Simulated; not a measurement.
Computed with an electronic-structure code, DFT PBE, scalar-relativistic, plane waves, PAW. All cells share a 420 eV cutoff and Γ-centred k meshes spaced at most about 0.3 Å⁻¹ (about 0.25 or finer for metals, 2π included). No spin polarisation.

Each guess is relaxed in cell and atoms at zero pressure, on a coarse mesh first where it starts far from rest and then on a converged one. The steps can't lower the symmetry of the start, but it can rise. Energies are static (0 K, no zero-point motion).

Two unrelaxed guesses for Ti3H:

Guess 1.

```cif
data_structure
_symmetry_space_group_name_H-M 'P-6m2'
_symmetry_Int_Tables_number 187
_cell_length_a 2.6798
_cell_length_b 2.6798
_cell_length_c 8.4617
_cell_angle_alpha 90.000
_cell_angle_beta 90.000
_cell_angle_gamma 120.000
_cell_volume 52.63
loop_
_atom_site_label
_atom_site_type_symbol
_atom_site_symmetry_multiplicity
_atom_site_Wyckoff_symbol
_atom_site_fract_x
_atom_site_fract_y
_atom_site_fract_z
_atom_site_occupancy
Ti1 Ti 1 e 0.66667 0.33333 0.00000 1
Ti2 Ti 2 h 0.33333 0.66667 0.76054 1
H1 H 1 f 0.66667 0.33333 0.50000 1
```

Guess 2.

```cif
data_structure
_symmetry_space_group_name_H-M 'Pm-3m'
_symmetry_Int_Tables_number 221
_cell_length_a 3.8908
_cell_length_b 3.8908
_cell_length_c 3.8908
_cell_angle_alpha 90.000
_cell_angle_beta 90.000
_cell_angle_gamma 90.000
_cell_volume 58.90
loop_
_atom_site_label
_atom_site_type_symbol
_atom_site_symmetry_multiplicity
_atom_site_Wyckoff_symbol
_atom_site_fract_x
_atom_site_fract_y
_atom_site_fract_z
_atom_site_occupancy
Ti1 Ti 3 c 0.00000 0.50000 0.50000 1
H1 H 1 b 0.50000 0.50000 0.50000 1
```

Problem. Which guess leads to the lower structure, and by how much?

Solution. Guess 1 ends lower, by 0.50 eV/atom. Guess 1: P-6m2 at 13.2 Å³/atom → P-6m2 at 13.4 Å³/atom; Guess 2: Pm-3m at 14.7 Å³/atom → Pm-3m (anti-ReO3 type) at 15.7 Å³/atom. Counting Ti atoms around H (those within 1.25 times the shortest such distance or 1.15 times the sum of covalent radii, 1.27 where that leaves under three), the end of guess 1 and the end of guess 2 both have H 6. End of guess 1. Conventional cell: a = 2.927 Å, c = 7.214 Å. Ti on a site of symmetry -6m2 is surrounded by 12 Ti at 2.84–2.93 Å; Ti on a site of symmetry 3m has 3 H at 2.15 Å, 1 Ti at 2.65 Å and 9 Ti at 2.84–2.93 Å; H is surrounded by 6 Ti at 2.15 Å. End of guess 2. Conventional cell: a = 3.975 Å. Ti is surrounded by 2 H at 1.99 Å and 8 Ti at 2.81 Å; around H lie 6 Ti at 1.99 Å.

Ends held by symmetry can be saddle points. With hydrogen, zero-point motion can shift such differences by 10 meV/atom or more.
